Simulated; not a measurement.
**Is this Zn₄S₃O structure a true minimum?**

The cell was found from a structure generator's guess, not taken from experiment.

Level of theory: DFT PBE, scalar-relativistic, plane waves, PAW. Cutoff 420 eV; k points 8×8×4 on the computed 8-atom cell (Γ-centred); Gaussian smearing, width 0.02 eV; no spin polarisation.

The cell below (8 atoms, space group P-4m2 (No. 115)) is relaxed within its symmetry.

```yaml
crystal:
  lattice:
    - [3.73168, 0.00000, 0.00000]
    - [0.00000, 3.73168, 0.00000]
    - [0.00000, 0.00000, 10.26985]
  atoms:
    - { symbol: Zn, position: [0.50000, 0.00000, 0.59096] }
    - { symbol: Zn, position: [0.00000, 0.50000, 0.86285] }
    - { symbol: Zn, position: [0.50000, 0.00000, 0.13715] }
    - { symbol: Zn, position: [0.00000, 0.50000, 0.40904] }
    - { symbol: S, position: [0.00000, 0.00000, 0.72663] }
    - { symbol: S, position: [0.50000, 0.50000, 0.00000] }
    - { symbol: S, position: [0.00000, 0.00000, 0.27337] }
    - { symbol: O, position: [0.50000, 0.50000, 0.50000] }
```

For the test it was strained at random (σ = 1.5 % a component), the atoms were moved at random (σ = 0.10 Å), and all was relaxed again on a coarse 4×4×2 mesh (in the run’s order of axes) with 0.10 eV smearing, with no symmetry imposed.

Q: Does it come back?

A: It returns, within 1 meV/atom of the unmoved cell on that mesh and with the same symmetry when read at 0.1 Å. No instability shows in this cell; modes of other wave vectors, which need another repeat, aren't tested.

Wall times with 8 atoms in the input, where recorded: PBE single point, 2 s; PBE cell relaxation (2 runs), 19 to 33 s each. They ran on one thread of AMD EPYC 9R45 (Zen 5). Launch command: `dft run input.yaml --threads 1 --pin off --max-ram 2560MiB --backend cpu --events-out ev --progress --plain --runs-dir out`. This isn't a like-for-like benchmark. The hosts were shared with other jobs. The program was a development build.
